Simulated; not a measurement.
# Structures of NaBiBr$_{2}$: which is lowest?

Plane-wave DFT with scalar-relativistic PAW potentials, cutoff 420 eV, Γ-centred meshes chosen by cell and gap, Gaussian smearing with energies taken to zero width. Every cell was relaxed (cell and atoms) in a run of its own, within the symmetry of its start. Functional: PBE.

Relaxed structures (starts from databases or built by putting these elements on another compound's sites):
A. R-3m, 4 atoms in the computed cell, a = 4.979 Å, c = 17.623 Å; sites (symmetry × multiplicity) Na -3m × 3, Bi -3m × 3, Br 3m × 6; start: built
B. I-42d, 8 atoms in the computed cell, a = 8.149 Å, c = 7.520 Å; sites (symmetry × multiplicity) Na -4.. × 4, Bi -4.. × 4, Br .2. × 8; start: built

**Question.** Rank them by energy. Could pressure change the order?

**Answer.**
```csv
structure,group,E − E(lowest) (meV/atom),V (Å³/atom),gap on mesh (eV)
B,I-42d,0.0,31.21,0.00
A,R-3m,41,31.53,0.00
```

B is lowest, 41 meV/atom under A. The lowest is also the densest of these, so pressure wouldn't bring one of the others in at first order. Other structures may lie lower than all of these, and vibrations aren't counted.

Spin-orbit coupling is left out, which matters for the bands of heavy elements. For Tl, Pb and Bi spin-orbit coupling shifts energies too.

Run times: of two timed runs behind this (PBE cell relaxation; inputs of 4 to 8 atoms), the shorter took 3.4 min of wall time and the longer 3.5 min, on one thread of Arm Neoverse N1 or Arm Neoverse V1. Launch command: `dft run input.yaml --threads 1 --pin off --max-ram 2560MiB --backend cpu --events-out ev --progress --plain --runs-dir out`. The hosts were shared, so the times are rough. The program was a development build.
